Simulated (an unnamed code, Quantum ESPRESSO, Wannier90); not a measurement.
# straight chain of alternating Ga and As, spacing 2.38 Å: Wannier functions and conductance, part 2 of 4

Aim: a Wannier model and the conductance steps that follow from it, for this wire: straight chain of alternating Ga and As, spacing 2.38 Å.

Quantum ESPRESSO 7.5 and Wannier90 3.1.0; plane-wave DFT, PBE, GBRV ultrasoft pseudopotentials; cross-check by the unnamed code with PAW datasets.

So far. Step 2 (SCF with pw.x): The run needed 13 iterations to bring the estimated error under 1e-07 Ry.

**4. Neighbour list from wannier90 -pp**

Level of this step: maximally localised Wannier functions and ballistic conductance; plane-wave DFT, PBE, GBRV ultrasoft pseudopotentials (Wannier90).

The .win file sets projections and windows: states in the frozen window are kept exactly, the outer window gives room to disentangle.

wan.win reads:

```
num_wann = 8
num_bands = 26
num_iter = 200
num_print_cycles = 20
conv_tol = 1e-8
conv_window = 5
guiding_centres = true
dis_num_iter = 1500
dis_conv_tol = 1e-8
dis_win_min = -14.3642
dis_win_max = 5.6358
dis_froz_max = -1.8642
search_shells = 120
fermi_energy = -3.3642

transport = true
transport_mode = bulk
one_dim_axis = z
dist_cutoff = 18.95
dist_cutoff_mode = one_dim
tran_win_min = -4.0
tran_win_max = 2.0
tran_energy_step = 0.02

bands_plot = true
bands_num_points = 96
begin kpoint_path
G 0.0 0.0 0.0 Z 0.0 0.0 0.5
end kpoint_path

begin projections
Ga:s;p
As:s;p
end projections

begin unit_cell_cart
ang
  8.0000000000 0.0000000000 0.0000000000
  0.0000000000 8.0000000000 0.0000000000
  0.0000000000 0.0000000000 4.7634000000
end unit_cell_cart

begin atoms_frac
  Ga 0.0000000000 0.0000000000 0.0000000000
  As 0.0000000000 0.0000000000 0.5000000000
end atoms_frac

mp_grid = 1 1 8
begin kpoints
  0.0 0.0 0.0000000000
  0.0 0.0 0.1250000000
  0.0 0.0 0.2500000000
  0.0 0.0 0.3750000000
  0.0 0.0 0.5000000000
  0.0 0.0 0.6250000000
  0.0 0.0 0.7500000000
  0.0 0.0 0.8750000000
end kpoints
```

Run with:

```console
> OMP_NUM_THREADS=1 wannier90.x -pp wan > wan.pp.log
```

Output:

```text
+---------------------------------------------------+
             |                                                   |
             |                   WANNIER90                       |
             |                                                   |
             +---------------------------------------------------+
             |                                                   |
             |        Welcome to the Maximally-Localized         |
             |        Generalized Wannier Functions code         |
             |                             |
             |                                                   |
             |                                                   |
             |  Wannier90 Developer Group:                       |
             |    Giovanni Pizzi    (EPFL)                       |
             |    Valerio Vitale    (Cambridge)                  |
             |    David Vanderbilt  (Rutgers University)         |
             |    Nicola Marzari    (EPFL)                       |
             |    Ivo Souza         (Universidad del Pais Vasco) |
             |    Arash A. Mostofi  (Imperial College London)    |
             |    Jonathan R. Yates (University of Oxford)       |
             |                                                   |
             |  For the full list of Wannier90 3.x authors,      |
             |  please check the code documentation and the      |
             |  README on the GitHub page of the code            |
             |                                                   |
             |                                                   |
             |  Please cite                                      |
             |                                                   |
             |  [ref] "Wannier90 as a community code:            |
             |        new features and applications",            |
             |        G. Pizzi et al., J. Phys. Cond. Matt. 32,  |
             |        165902 (2020).                             |
             |            |
             |                                                   |
             |  in any publications arising from the use of      |
             |  this code. For the method please cite            |
             |                                                   |
             |  [ref] "Maximally Localized Generalised Wannier   |
             |         Functions for Composite Energy Bands"     |
             |         N. Marzari and D. Vanderbilt              |
             |         Phys. Rev. B 56 12847 (1997)              |
             |                                                   |
             |  [ref] "Maximally Localized Wannier Functions     |
             |         for Entangled Energy Bands"               |
             |         I. Souza, N. Marzari and D. Vanderbilt    |
             |         Phys. Rev. B 65 035109 (2001)             |
             |                                                   |
             |                                                   |
             | Copyright (c) 1996-2020                           |
             |        The Wannier90 Developer Group and          |
             |        individual contributors                    |
             |                                                   |
             |      Release: 3.1.0        5th March    2020      |
             |                                                   |
             | This program is free software; you can            |
             | redistribute it and/or modify it under the terms  |
             | of the GNU General Public License as published by |
             | the Free Software Foundation; either version 2 of |
             | the License, or (at your option) any later version|
             |                                                   |
             | This program is distributed in the hope that it   |
             | will be useful, but WITHOUT ANY WARRANTY; without |
             | even the implied warranty of MERCHANTABILITY or   |
             | FITNESS FOR A PARTICULAR PURPOSE. See the GNU     |
             | General Public License for more details.          |
             |                                                   |
             | You should have received a copy of the GNU General|
             | Public License along with this program; if not,   |
             | write to the Free Software Foundation, Inc.,      |
             | 675 Mass Ave, Cambridge, MA 02139, USA.           |
             |                                                   |
             +---------------------------------------------------+
[date or host left out]
             +---------------------------------------------------+

 ******************************************************************************
 * -> Using CODATA 2006 constant values                                       *
 *    (                      *
 * -> Using Bohr value from CODATA                                            *
 ******************************************************************************

 Running in serial (with parallel executable)

                                    ------
                                    SYSTEM
                                    ------

                              Lattice Vectors (Ang)
                    a_1     8.000000   0.000000   0.000000
                    a_2     0.000000   8.000000   0.000000
                    a_3     0.000000   0.000000   4.763400

                   Unit Cell Volume:     304.85760  (Ang^3)

                        Reciprocal-Space Vectors (Ang^-1)
                    b_1     0.785398   0.000000   0.000000
                    b_2     0.000000   0.785398   0.000000
                    b_3     0.000000   0.000000   1.319055

 *----------------------------------------------------------------------------*
 |   Site       Fractional Coordinate          Cartesian Coordinate (Ang)     |
 +----------------------------------------------------------------------------+
 | Ga   1   0.00000   0.00000   0.00000   |    0.00000   0.00000   0.00000    |
 | As   1   0.00000   0.00000   0.50000   |    0.00000   0.00000   2.38170    |
 *----------------------------------------------------------------------------*
                                ------------
                                K-POINT GRID
                                ------------

             Grid size =  1 x  1 x  8      Total points =    8

 *---------------------------------- MAIN ------------------------------------*
 |  Number of Wannier Functions               :                 8             |
[...]
|  Write on-site energies <0n|H|0n> to file  :                 F             |
 |  Use guiding centre to control phases      :                 T             |
 |  Use phases for initial projections        :                 F             |
 |  Iterations before starting guiding centres:                 0             |
 |  Iterations between using guiding centres  :                 1             |
 *----------------------------------------------------------------------------*
 *------------------------------- DISENTANGLE --------------------------------*
 |  Using band disentanglement                :                 T             |
 |  Total number of iterations                :              1500             |
 |  Mixing ratio                              :             0.500             |
 |  Convergence tolerence                     :         1.000E-08             |
 |  Convergence window                        :                 3             |
 *----------------------------------------------------------------------------*
 *-------------------------------- PLOTTING ----------------------------------*
 |  Plotting interpolated bandstructure       :                 T             |
 |   Number of K-path sections                :                 1             |
 |   Divisions along first K-path section     :                96             |
 |   Output format                            :           gnuplot             |
 |   Output mode                              :               s-k             |
 *----------------------------------------------------------------------------*
 |   K-space path sections:                                                   |
 |    From: G       0.000  0.000  0.000     To: Z       0.000  0.000  0.500   |
 *----------------------------------------------------------------------------*
 *------------------------------- TRANSPORT ----------------------------------*
 |  Transport mode                            :              bulk             |
 |   Hamiltonian from external files          :                 F             |
 |   System extended in                       :                 z             |
 |   Centre of the unit cell to which WF are translated (fract. coords):      |
 |                                       0.000000,    0.000000,    0.000000   |
 |  Fermi energy (eV)                         :            -3.364             |
 *----------------------------------------------------------------------------*

 *---------------------------------- K-MESH ----------------------------------*
 +----------------------------------------------------------------------------+
 |                    Distance to Nearest-Neighbour Shells                    |
 |                    ------------------------------------                    |
 |          Shell             Distance (Ang^-1)          Multiplicity         |
 |          -----             -----------------          ------------         |
 |             1                   0.164882                      2            |
 |             2                   0.329764                      2            |
 |             3                   0.494646                      2            |
 |             4                   0.659527                      2            |
 |             5                   0.785398                      4            |
 |             6                   0.802519                      8            |
 |             7                   0.824409                      2            |
 |             8                   0.851818                      8            |
 |             9                   0.928183                      8            |
 |            10                   0.989291                      2            |
 |            11                   1.025586                      8            |
 |            12                   1.110721                      4            |
 |            13                   1.122892                      8            |
 |            14                   1.138640                      8            |
 |            15                   1.154173                      2            |
 |            16                   1.158639                      8            |
[...]
|           113                   2.862398                      8            |
 |           114                   2.867806                      8            |
 |           115                   2.874670                     16            |
 |           116                   2.875805                      8            |
 |           117                   2.893194                     16            |
 |           118                   2.900467                     16            |
 |           119                   2.907581                     16            |
 |           120                   2.910947                      8            |
 +----------------------------------------------------------------------------+
 | The b-vectors are chosen automatically                                     |
 | The following shells are used:   1,  5                                     |
 +----------------------------------------------------------------------------+
 |                        Shell   # Nearest-Neighbours                        |
 |                        -----   --------------------                        |
 |                          1               2                                 |
 |                          5               4                                 |
 +----------------------------------------------------------------------------+
 | Completeness relation is fully satisfied [Eq. (B1), PRB 56, 12847 (1997)]  |
 +----------------------------------------------------------------------------+
 |                  b_k Vectors (Ang^-1) and Weights (Ang^2)                  |
 |                  ----------------------------------------                  |
 |            No.         b_k(x)      b_k(y)      b_k(z)        w_b           |
 |            ---        --------------------------------     --------        |
 |             1         0.000000    0.000000    0.164882    18.391805        |
 |             2         0.000000    0.000000   -0.164882    18.391805        |
 |             3         0.785398    0.000000    0.000000     0.810569        |
 |             4         0.000000    0.785398    0.000000     0.810569        |
 |             5         0.000000   -0.785398    0.000000     0.810569        |
 |             6        -0.785398    0.000000    0.000000     0.810569        |
 +----------------------------------------------------------------------------+
 |                           b_k Directions (Ang^-1)                          |
 |                           -----------------------                          |
 |            No.           x           y           z                         |
 |            ---        --------------------------------                     |
 |             1         0.000000    0.000000    0.164882                     |
 |             2         0.785398    0.000000    0.000000                     |
 |             3         0.000000    0.785398    0.000000                     |
 +----------------------------------------------------------------------------+

 *============================================================================*

 Starting a new Wannier90 calculation ...

 Exiting... wan.nnkp written.
```

**5. Overlaps and projections**

pw2wannier90.x computes the overlaps between neighbouring k-points and the projections.

wan.p2w.in reads:

```
&inputpp
  prefix = 'nscf'
  outdir = './out'
  seedname = 'wan'
  write_mmn = .true.
  write_amn = .true.
  write_unk = .false.
/
```

Run with:

```console
> OMP_NUM_THREADS=1 mpirun -n 2 pw2wannier90.x -in wan.p2w.in > wan.p2w.out
```

Output:

```text
[banner, memory and clock lines left out]
Program PW2WANNIER v.7.5 starts

          URL

     Reading nscf_save data

     ./out/nscf.save/

     IMPORTANT: XC functional enforced from input :
     Exchange-correlation= PBE
                           (   1   4   3   4   0   0   0)
     Any further DFT definition will be discarded
     Please, verify this is what you really want

     negative rho (up, down):  1.095E-04 0.000E+00
     Reading collected, re-writing distributed wavefunctions

      Spin CASE ( default = unpolarized )

  Wannier mode is: standalone

  -----------------
  *** Reading nnkp
  -----------------

  Checking info from wannier.nnkp file

  - Real lattice is ok
  - Reciprocal lattice is ok
  - K-points are ok
  - Number of wannier functions is ok (  8)
  - All guiding functions are given

  Projections:
    0.000000    0.000000    0.000000  0  1  1    1.000000
    0.000000    0.000000    0.000000  1  1  1    1.000000
    0.000000    0.000000    0.000000  1  2  1    1.000000
    0.000000    0.000000    0.000000  1  3  1    1.000000
    0.000000    0.000000    0.297712  0  1  1    1.000000
    0.000000    0.000000    0.297712  1  1  1    1.000000
    0.000000    0.000000    0.297712  1  2  1    1.000000
    0.000000    0.000000    0.297712  1  3  1    1.000000

  Reading data about k-point neighbours

  All neighbours are found

  Opening pp-files

  *** Compute  A projections

  Number of local k points =        8
       1       2       3       4       5       6       7       8
  AMN calculated

  ---------------
  *** Compute  M
  ---------------

  Number of local k points =        8
       1       2       3       4       5       6       7       8
  MMN calculated

  *** Orbital terms are not computed

  *** SHC terms are not computed

  ----------------
  *** Write bands
  ----------------

  *** Plot info is not printed

  *** Parity info is not printed

  ------------
  *** Stop pp
  ------------

     Internal routines:
```

[end of part 2 of 4]

[Logs are printed without paths, hosts, clocks, repeated set-up lines and the standing remarks that a program may print on its own settings, such as how far it seeks lower states.]

[Hosts, paths, dates, database ids (printed as entryN), source tags and the programs' standing remarks are cut or masked in the printed files.]

[Maps of the electrostatic potential energy from the unnamed code leave out the sawtooth potential of an applied field or a dipole correction, so their vacuum need not be flat; planar profiles and work functions include it.]
